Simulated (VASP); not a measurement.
# Absorption of Al2O3 from time-dependent hybrids, part 3 of 5

Aim: the absorption of Al2O3 from time-dependent DFT with and without exact exchange. The cell has space group P-6m2, a computed entry that need not be the common form of this compound. It is a sheet, with more than 5 Å of empty space along c, on which tensors and screening depend. The start is a computed cell from the Materials Project.

VASP 6.6.1, plane waves and PAW; the level of theory is named at each step.

So far, lowest excitation (eV): step 5 (casida equation on LDA) 5.08.

### 8. Empty bands, functional HSE06

Level of this step: HSE06; plane waves and PAW (Al, O) (VASP).

ALGO = Exact diagonalises the converged Hamiltonian in one step, and LOPTICS writes the k-derivatives of the orbitals (WAVEDER), which give the transition dipoles.

Input file INCAR:

```
SYSTEM = Al2O3
PREC = Accurate
ENCUT = 420
ISMEAR = 0
SIGMA = 0.01
LREAL = .FALSE.
LHFCALC = .TRUE.
AEXX = 0.25
GGA = PE
HFSCREEN = 0.2
LASPH = .TRUE.
NBANDS = 28
PRECFOCK = Fast
ALGO = Exact
NELM = 1
LWAVE = .TRUE.
LCHARG = .FALSE.
LOPTICS = .TRUE.
NEDOS = 1000
CSHIFT = 0.1
```

Input file POSCAR:

```
Al2O3
1.0
    2.8843249483      0.0000000000      0.0000000000
   -1.4421624742      2.4978986780      0.0000000000
    0.0000000000      0.0000000000      9.3367544600
Al O
2 3
Direct
    0.0000000000      0.0000000000      0.8527330855
    0.0000000000      0.0000000000      0.1472669145
    0.3333333333      0.6666666667      0.7831730848
    0.6666666667      0.3333333333      0.0000000000
    0.3333333333      0.6666666667      0.2168269152
```

Input file KPOINTS:

```
Automatic mesh
0
Gamma
6 6 2
0 0 0
```

Potentials, in the order of the species: Al and O (PBE family, release 64).

The run starts from files that an earlier step left in the folder.

On the command line:

```console
$ mpirun -np 4 vasp_std
```

Log:

```text
[banner, memory and clock lines left out]
running    4 mpi-ranks, on    1 nodes
[...]
LDA part: xc-table for (Slater+PW92), standard interpolation
 found WAVECAR, reading the header
  number of bands has changed, file:    18 present:    28
  trying to continue reading WAVECAR, but it might fail
 POSCAR, INCAR and KPOINTS ok, starting setup
[...]
reading WAVECAR
 random initialization beyond band           18
 the WAVECAR file was read successfully
 initial charge from wavefunction
 entering main loop
       N       E                     dE             d eps       ncg     rms          rms(c)
DIA:   1    -0.440891763259E+02   -0.44089E+02    0.00000E+00     0   0.000E+00
   1 F= -.44089176E+02 E0= -.44089176E+02  d E =-.983379E-12
 writing wavefunctions
 optical routines
 imaginary and real dielectric function
 recalculating local potential from charge density
 direction            1
 direction            2
 direction            3
```

Elapsed: 6.5 min, on 4 MPI ranks of Intel Xeon 6975P-C (Granite Rapids), shared host; peak memory 1.9 GiB.

Parts of OUTCAR (step 8):

```text
 POSITION                                       TOTAL-FORCE (eV/Angst)
 -----------------------------------------------------------------------------------
      0.00000      0.00000      7.96176         0.000000     -0.000000     -0.125990
      0.00000      0.00000      1.37500        -0.000000     -0.000000      0.125990
     -0.00000      1.66527      7.31229         0.000000      0.000000     -0.063926
      1.44216      0.83263      0.00000         0.000000      0.000000      0.000000
     -0.00000      1.66527      2.02446         0.000000      0.000000      0.063926
 -----------------------------------------------------------------------------------
    total drift:                                0.000001     -0.000002      0.000001

  FREE ENERGIE OF THE ION-ELECTRON SYSTEM (eV)
  ---------------------------------------------------
  free  energy   TOTEN  =       -44.0891763259 eV

  energy  without entropy=      -44.0891763259  energy(sigma->0) =      -44.08917633

[... 2 parts as in an earlier step ...]

[... 1 further part left out ...]
[key lines of the parts left out:]
E-fermi :  -0.3048
```

### 9. Casida equation on HSE06

This step: time-dependent HSE06, Casida form; plane waves and PAW (Al, O) (VASP 6.6.1).

The Casida equation, in the Tamm-Dancoff approximation (ANTIRES = 0), couples the pairs by a local exchange-correlation kernel and by exact exchange, which attracts electron and hole.

Input file INCAR:

```
SYSTEM = Al2O3
PREC = Accurate
ENCUT = 420
ISMEAR = 0
SIGMA = 0.01
LREAL = .FALSE.
LHFCALC = .TRUE.
AEXX = 0.25
GGA = PE
HFSCREEN = 0.2
LASPH = .TRUE.
NBANDS = 28
PRECFOCK = Fast
ALGO = TDHF
NBANDSO = 5
NBANDSV = 4
OMEGAMAX = 25
NEDOS = 1000
CSHIFT = 0.1
LWAVE = .FALSE.
LCHARG = .FALSE.
ANTIRES = 0
LFXC = .TRUE.
LADDER = .TRUE.
```

POSCAR is that of step 8.

KPOINTS is that of step 8.

The run starts from files that an earlier step left in the folder.

On the command line:

```console
$ mpirun -np 4 vasp_std
```

Log:

```text
[banner, memory and clock lines left out]
 POSCAR found type information on POSCAR AlO
 POSCAR found :  2 types and       5 ions
|                                                                             |
|           W    W    AA    RRRRR   N    N  II  N    N   GGGG   !!!           |
|           W    W   A  A   R    R  NN   N  II  NN   N  G    G  !!!           |
|           W    W  A    A  R    R  N N  N  II  N N  N  G       !!!           |
|           W WW W  AAAAAA  RRRRR   N  N N  II  N  N N  G  GGG   !            |
|           WW  WW  A    A  R   R   N   NN  II  N   NN  G    G                |
|           W    W  A    A  R    R  N    N  II  N    N   GGGG   !!!           |
|                                                                             |
|     The default for ENCUTGWSOFT is different in this version of VASP.       |
|     please manually set ENCUTGWSOFT =280 in the INCAR file.                 |
|                                                                             |

 LDA part: xc-table for (Slater+PW92), standard interpolation
 found WAVECAR, reading the header
 POSCAR, INCAR and KPOINTS ok, starting setup
 FFT: planning ... GRIDC
 FFT: planning ... GRID_SOFT
 FFT: planning ... GRID
 reading WAVECAR
 the WAVECAR file was read successfully
 initial charge from wavefunction
 available memory per node:     66.90 GB, setting MAXMEM to     68507

 The Fermi energy was updated, please check that it is located mid-gap
 values below the HOMO (VB) or above the LUMO (CB) will cause erroneous energies
 E-fermi :   2.9367

 the WAVEDER file was read successfully
 responsefunction array rank=     728
 LDA part: xc-table for (Slater+PW92), standard interpolation

 Doing            0  frequencies on each core in blocks of            0
 parallelization over k-points
 Using distributed matrix
 Using distributed eigensolver
 allocating two-electron 4 orbital integral table    5    4    5    4
 BSE setting up matrix
 available memory per node:     66.77 GB, setting MAXMEM to     68368
 Calculate matrix elements of the BSE Hamiltonian:
 Workload is divided into blocks of two-electron 4 orbital integrals computed in
  parallel.
 Each block/integral has dimensions  of (   5,   4,   5,   4) orbitals
 Total number of blocks/integrals:                 2628
 Number of spins:                                     1
 Number of kpoints:                                  72
 Spin channel:                                        1
  Number of blocks of unoccupied bands:               1
  Number of blocks of occupied bands:                 1
 Number of rows/columns of blocks:                   72

                                                        Time (sec)
               Integrals                 Ranks       Real         CPU
  [         1 -        288/      2628]     4         0.26        0.00
  [       289 -        576/      2628]     4         0.52        0.00
  [       577 -        864/      2628]     4         0.78        0.00
  [       865 -       1152/      2628]     4         1.04        0.00
  [      1153 -       1440/      2628]     4         1.29        0.00
  [      1441 -       1728/      2628]     4         1.55        0.00
  [      1729 -       2016/      2628]     4         1.91        0.00
  [      2017 -       2304/      2628]     4         2.17        0.00
  [      2305 -       2592/      2628]     4         2.43        0.00
  [      2593 -       2628/      2628]     4         2.49        0.00

[... 3 parts as in an earlier step ...]
```

Elapsed: 4.8 s, on 4 MPI ranks; peak memory 1 GiB; 17 s of CPU time.

From OUTCAR (step 9):

```text
   NELECT =      24.0000    total number of electrons

 E-fermi :   2.9367

[... 8 parts as in an earlier step ...]

[... 2 further parts left out ...]
```

This step gave:

| Item | Value |
| --- | --- |
| lowest excitation | 6.764 eV |
| direct gap less the lowest excitation | 0.05360 eV |

The imaginary dielectric function has structure finer than the step of the table below, so its rows give means over 0.5 eV, whole bins alone (the curve runs from 0 to 25 eV). Peaks (eV: height): xx 7.06: 2.66, 8.51: 4.07, 10.14: 4.53, 12.01: 3.44, 13.09: 3.30, 13.64: 2.00, 14.84: 1.29; zz 7.88: 1.60, 15.64: 11.9.

From 5 filled and 4 empty bands alone, without any pair above OMEGAMAX = 25 eV, so strength is missing wherever others contribute; lines are broadened by CSHIFT, which also makes the tail under the first line. Table of imaginary dielectric function by photon energy; means over each step:

| photon energy (eV) | xx | zz |
| --- | --- | --- |
| 0.5 | 7.1e-4 | 3.7e-4 |
| 1.0 | 0.00148 | 7.3e-4 |
| 1.5 | 0.00230 | 0.00113 |
| 2.0 | 0.00317 | 0.00157 |
| 2.5 | 0.00420 | 0.00207 |
| 3.0 | 0.00547 | 0.00266 |
| 3.5 | 0.00705 | 0.00340 |
| 4.0 | 0.00914 | 0.00432 |
| 4.5 | 0.0121 | 0.00563 |
| 5.0 | 0.0166 | 0.00765 |
| 5.5 | 0.0248 | 0.0113 |
| 6.0 | 0.0436 | 0.0212 |
| 6.5 | 0.129 | 0.145 |
| 7.0 | 1.33 | 0.247 |
| 7.5 | 0.443 | 0.204 |
| 8.0 | 0.316 | 0.831 |
| 8.5 | 2.19 | 0.113 |
| 9.0 | 0.675 | 0.188 |
| 9.5 | 0.424 | 0.651 |
| 10.0 | 2.81 | 0.774 |
| 10.5 | 1.88 | 0.534 |
| 11.0 | 1.20 | 0.792 |
| 11.5 | 1.33 | 0.825 |
| 12.0 | 2.49 | 0.999 |
| 12.5 | 2.03 | 0.692 |
| 13.0 | 2.24 | 0.649 |
| 13.5 | 1.53 | 0.373 |
| 14.0 | 1.19 | 0.650 |
| 14.5 | 0.697 | 0.531 |
| 15.0 | 0.742 | 1.39 |
| 15.5 | 0.249 | 5.60 |
| 16.0 | 0.0962 | 1.70 |
| 16.5 | 0.0327 | 0.377 |
| 17.0 | 0.0206 | 0.123 |
| 17.5 | 0.0159 | 0.0822 |
| 18.0 | 0.0250 | 0.0333 |
| 18.5 | 0.0149 | 0.0223 |
| 19.0 | 0.00845 | 0.0163 |
| 19.5 | 0.00692 | 0.0125 |
| 20.0 | 0.00585 | 0.00994 |
| 20.5 | 0.00506 | 0.00811 |
| 21.0 | 0.00442 | 0.00674 |
| 21.5 | 0.00390 | 0.00570 |
| 22.0 | 0.00346 | 0.00488 |
| 22.5 | 0.00311 | 0.00424 |
| 23.0 | 0.00279 | 0.00371 |
| 23.5 | 0.00252 | 0.00326 |
| 24.0 | 0.00230 | 0.00291 |
| 24.5 | 0.00210 | 0.00259 |

Some of the lowest 40 states alone, with states under 2.5 meV apart joined, scaled to the strongest line shown. Lines of the exciton spectrum (strongest = 100):

| position (eV) | lines merged | oscillator strength |
| --- | --- | --- |
| 6.764 | 1 | 5.8 |
| 6.986 | 1 | 1.8 |
| 7.066 | 2 | 61 |
| 7.294 | 2 | 13 |
| 7.842 | 2 | 0.0 |
| 7.875 | 1 | 18 |
| 7.934 | 2 | 0.0 |
| 7.944 | 2 | 0.0 |
| 7.953 | 1 | 0.0 |
| 8.095 | 2 | 0.0 |
| 8.112 | 1 | 3.7 |
| 8.133 | 2 | 0.0 |
| 8.140 | 2 | 0.0 |
| 8.147 | 1 | 0.0 |
| 8.484 | 2 | 100 |
| 8.534 | 1 | 0.0 |
| 8.582 | 2 | 0.0 |
| 8.626 | 1 | 0.0 |
| 8.763 | 2 | 12 |
| 8.776 | 2 | 0.0 |
| 8.787 | 2 | 0.1 |
| 8.808 | 1 | 0.0 |
| 8.958 | 2 | 1.1 |

The lowest excitation lies at 6.764 eV, -54 meV against the direct gap of these orbitals. No second mesh in this session tests these energies, peaks and heights, and most of the distance from the gap can be the mesh's own exchange term.

[end of part 3 of 5]

[Lines on the potential files, build, host, timing and source positions are cut from VASP's logs without a mark.]

[Logs are printed without paths, hosts, clocks, repeated set-up lines and the standing remarks that a program may print on its own settings, such as how far it seeks lower states.]

[Hosts, paths, dates, database ids (printed as entryN), source tags and the programs' standing remarks are cut or masked in the printed files.]

[Pressures printed for these runs are not shown converged in the cutoff: they can be off by several GPa and have the wrong sign.]

[In band tables of VASP the shares of atoms and orbitals are scaled to a sum of 1 inside the atoms' spheres.]
